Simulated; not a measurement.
These are results of DFT PBE, scalar-relativistic, plane waves, PAW, not measurements. All cells share a 420 eV cutoff and Γ-centred k meshes spaced at most about 0.3 Å⁻¹ (about 0.25 or finer for metals, 2π included). Spin is collinear in cells that carry moments; the others ran without spin or lost their moments.

All energies are static (0 K, no zero-point motion).

Two forms of TiBe2Sb2 were relaxed alike.

A. (parallel moments up to 0.5 μB)

```
CELL_PARAMETERS angstrom
0.00000 2.91065 6.92869
2.28050 0.00000 6.92869
2.28050 2.91065 0.00000
ATOMIC_POSITIONS crystal
Be 0.25000 0.25000 0.25000
Be 0.75000 0.75000 0.75000
Ti 0.00000 0.00000 0.00000
Sb 0.37556 0.37556 0.62445
Sb 0.62445 0.62445 0.37556
```

B. (no moments)

```
CELL_PARAMETERS angstrom
3.94369 0.00000 0.00000
-1.97185 3.41534 0.00000
0.00000 0.00000 7.49113
ATOMIC_POSITIONS crystal
Ti 0.00000 0.00000 0.00000
Be 0.33333 0.66667 0.85293
Be 0.66667 0.33333 0.14707
Sb 0.33333 0.66667 0.26853
Sb 0.66667 0.33333 0.73147
```

**Question.** Which would you expect to be lower, and how large is the difference?

**Answer.** B is lower, by 274 meV/atom. A has space group Fmmm (No. 69), 18.4 Å³/atom and no gap on its mesh; B has space group P-3m1 (No. 164), 20.2 Å³/atom and no gap. Counting Sb atoms around Be and Ti (those within 1.25 times the shortest such distance or 1.15 times the sum of covalent radii; a plus sign parts nearer from farther groups), A has Ti 4+4, Be 4 and B has Ti 6, Be 3. Their magnetic states differ too. Both come from invented guesses.

Weakly bound directions are ill-defined at this level, which has no dispersion term (P-3m1), and this can change margins and order among such cells. Spin–orbit coupling, which can matter for Sb, is left out. Another magnetic order may lie lower. Cells relaxed within their symmetry can be saddle points.
